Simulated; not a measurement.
**BaCu₄: reading a single point**

```
CELL_PARAMETERS angstrom
0.00000 4.45062 0.00000
5.16009 -2.22531 0.00000
-1.37435 2.22531 -7.76190
ATOMIC_POSITIONS crystal
Cu 0.40451 0.25814 0.44912
Cu 0.59549 0.74186 0.55088
Cu 0.15147 0.26137 0.95843
Cu 0.84853 0.73863 0.04157
Cu 0.12513 0.92911 0.67885
Cu 0.87487 0.07089 0.32115
Cu 0.55169 0.21847 0.11509
Cu 0.44831 0.78153 0.88491
Ba 0.18161 0.65051 0.28729
Ba 0.81839 0.34949 0.71271
```

Single point with RPBE, no spin polarisation. Cutoff 420 eV, PAW datasets, 6×6×6 Γ-centred k mesh, gaussian filling (width 0.0732 eV).

Is it stable against the elements?

0.22 eV an atom against the elements' usual phases (free molecules for gases, crystals otherwise, with no correction for O₂ or N₂), so at this geometry it isn't bound against them. Relaxing would lower it.

Is there a gap?

It is a metal, with about 3.7 states/eV a cell as the mean within 0.25 eV of the Fermi level.

What does the stress say?

The pressure is 6.4 GPa (compression positive), so with the atoms held at these fractions the cell would first expand. The principal stresses 2.2, 6.9, 10.0 GPa differ, so its shape would change too.

What do density and ELF say about some of the short contacts?

Cu–Cu at 2.48 Å: least valence density 0.31 e/Å³ and ELF 0.25 there. Cu–Ba at 2.99 Å: least valence density 0.17 e/Å³ and ELF 0.11 there. These are pseudo-fields; inside the PAW spheres they differ from the all-electron ones.

Where is the largest force?

The largest is on Cu3 (and as large on other atoms): 0.69 eV/Å, components (-0.56, 0.00, -0.41). It makes 95° with the line to a nearest neighbour, Cu5 at 2.55 Å.

Origin: a known structure type with other elements, at an estimated volume, so it need not be a known compound. Caveats: forces of this functional can be a tenth off on these datasets.

Time and hardware: the run behind this (10 atoms in its input) took 5.2 min of wall time on one thread of Arm Neoverse N1, with a peak memory of 1.3 GiB. Launch command: `dft run input.yaml --threads 1 --pin off --max-ram 2560MiB --backend cpu --events-out ev --progress --plain --runs-dir out`. The host was shared, and the program was a development build.
